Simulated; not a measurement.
An input:

```yaml
crystal:
  lattice:
    - [2.5339916804, 0.0, 0.0]
    - [-1.2669958402, 2.1945011682, 0.0]
    - [0.0, 0.0, 8.302407745]
  atoms:
    - { symbol: Ni, position: [0.0, 0.0, 0.0] }
    - { symbol: Ni, position: [0.0, 0.0, 0.5] }
    - { symbol: Ni, position: [0.3333333333, 0.6666666667, 0.25] }
    - { symbol: Ni, position: [0.6666666667, 0.3333333333, 0.75] }
hamiltonian:
  xc: revpbe
  pseudopotentials:
    kind: paw
    paw:
      Ni: "pseudopotentials/Ni.paw"
basis:
  ecutwfc: 420
  fft_grid_basis: typed
kpoints:
  mp_grid: { grid: [16, 16, 5], shift: [0, 0, 0] }
magnetization:
  spin_polarized: false
scf:
  occupations: { method: fermi_dirac, width: 0.1 }
  lower_state_search: "off"
output:
  stress: true
```

Terminal output

```
Engine: dft, aarch64-unknown-linux-gnu
Pseudopotentials: kind: paw
Pseudopotential: Ni, paw, valence charge 18, recommended cutoff 420 eV (normal) 
Functional definition: revPBE
  parameter kappa = 1.245
  parameter beta = 0.06672455060314922
  exchange = pbe_x(kappa = kappa, mu = beta*pi^2/3)
  correlation = pbe_c(beta = beta)
Crystal: 4 atoms, lattice volume = 46.168 Å³
Basis set: ecut = 420 eV, 909 PW (Γ)
Bands: 44, of which v1, the nominal top of the filled ones, is band 36 counted from 1 (35 counted from 0)
Symmetry: 24 space group operations
Space group: P63/mmc (ITA 194), of the structure as read, at distance tolerance 3.6e-5 Å
k-points: 90 of 1280
Non-local potential: Ni, projectors of the file, l = 0: 3, l = 1: 2, l = 2: 3, l = 3: 1
PAW form: soft (Blöchl's): semilocal exchange-correlation on the pseudo side does not see the compensation charge
PAW frozen core: Ni, regenerated for the run's functional, and the local potential with it (the file was generated under x = pbe(κ = 0.804, μ = 0.2195149727645171), c = pbe(β = 0.06672455060314922))
PAW one-centre angular grid: Ni, 590 points (default); XC on 64 Gauss nodes
Initial density: superposition of atomic densities (neutral atoms: chi_scale 0, normalization atom), corrected by the library's trained network
Initial wavefunctions: pseudopotential atomic-orbital guess
Functional: x = revpbe(κ = 1.245, μ = 0.2195149727645171), c = pbe(β = 0.06672455060314922)
SCF iter   1: F=—  HF=-23373.054918 eV  |F-HF|=—  |Δ(HF+E_count)|=         —  Δρ=6.31e-3  dr2=6.93e-3  ethr=1.77e-3  ⟨swp⟩=5.3  Hψ=12166  notcnv=0  defer=46
SCF iter   2: F=—  HF=-23373.054251 eV  |F-HF|=—  |Δ(HF+E_count)|=   6.67e-4  Δρ=1.84e-3  dr2=5.30e-4  ethr=9.62e-6  ⟨swp⟩=2.0  Hψ=7984  notcnv=0  defer=45
SCF iter   3: F=—  HF=-23373.054433 eV  |F-HF|=—  |Δ(HF+E_count)|=   1.82e-4  Δρ=7.17e-4  dr2=7.44e-5  ethr=7.36e-7  ⟨swp⟩=1.0  Hψ=3868  notcnv=0  defer=45
SCF iter   4: F=—  HF=-23373.054488 eV  |F-HF|=—  |Δ(HF+E_count)|=   5.49e-5  Δρ=1.14e-4  dr2=3.27e-6  ethr=1.03e-7  ⟨swp⟩=2.1  Hψ=4555  notcnv=0  defer=45
SCF iter   5: F=—  HF=-23373.054491 eV  |F-HF|=—  |Δ(HF+E_count)|=   2.69e-6  Δρ=5.45e-5  dr2=9.58e-7  ethr=4.54e-9  ⟨swp⟩=2.4  Hψ=6120  notcnv=0  defer=45
SCF iter   6: F=—  HF=-23373.054491 eV  |F-HF|=—  |Δ(HF+E_count)|=   7.57e-9  Δρ=2.51e-5  dr2=1.32e-7  ethr=1.33e-9  ⟨swp⟩=2.3  Hψ=5801  notcnv=0  defer=45
SCF iter   7: F=-23373.054491 eV  HF=-23373.054491 eV  |F-HF|=8.59e-10  |Δ(HF+E_count)|=   2.34e-9  Δρ=5.55e-6  dr2=5.06e-9  ethr=1.39e-10  ⟨swp⟩=4.1  Hψ=12703  notcnv=0
SCF 1 converged in 7 iterations: F = -23373.054491 eV  dr2 = 5.06e-9
SCF converged after 7 iterations
Free energy (F): -23373.054491 eV
Harris-Foulkes:  -23373.054491 eV  (|F-HF|=8.59e-10)
Internal energy: -23372.674959 eV  (E = F + TS)
E sigma→0 (E₀):  -23372.864725 eV
Entropy (-TS):   -0.379532 eV (-94.883 meV/atom)
Fermi energy:    16.811134 eV
--- Per-component energies (eV) ---
  E_band       = -1213.711164
  E_kinetic    = 1124.291236
  E_local      = -14144.150382  (includes V_loc(G=0)·N_el)
  E_nonlocal   = 2546.475026
  E_hartree    = 5900.201370
  E_xc         = -336.712413
  E_vxc        = -433.632097  (∫ρ·V_xc dr)
  E_paw        = -6537.542574  (= ΣΔE_a)
  E_vpaw       = -2107.095999  (= ΣTr[D̂ρ^β])
  E_aug_tail   = 0.001949  (compensation charges beyond the density's cutoff)
  E_ewald      = -11925.113244
  E_core_change = -0.125928  (= ΣΔE_core)
  E_smearing   = -0.379532  (= −TS)
  E_closure    = -0.000000  (closes the sum)
  Σ components = -23373.054491   (vs F -23373.054491, Δ=0.00e0)
--- Stress (GPa, compression-positive) ---
       -6.596957      -0.000000       0.000000
        0.000000      -6.596957       0.000000
        0.000000       0.000000      -6.635904
  P = ⅓ Tr σ = -6.6099 GPa (-66.099 kbar)
```

The revPBE equation of state behind this (4 atoms in its input) took 4 s of wall time on 2 threads of Arm Neoverse V2. The host was shared, and the program was a development build.
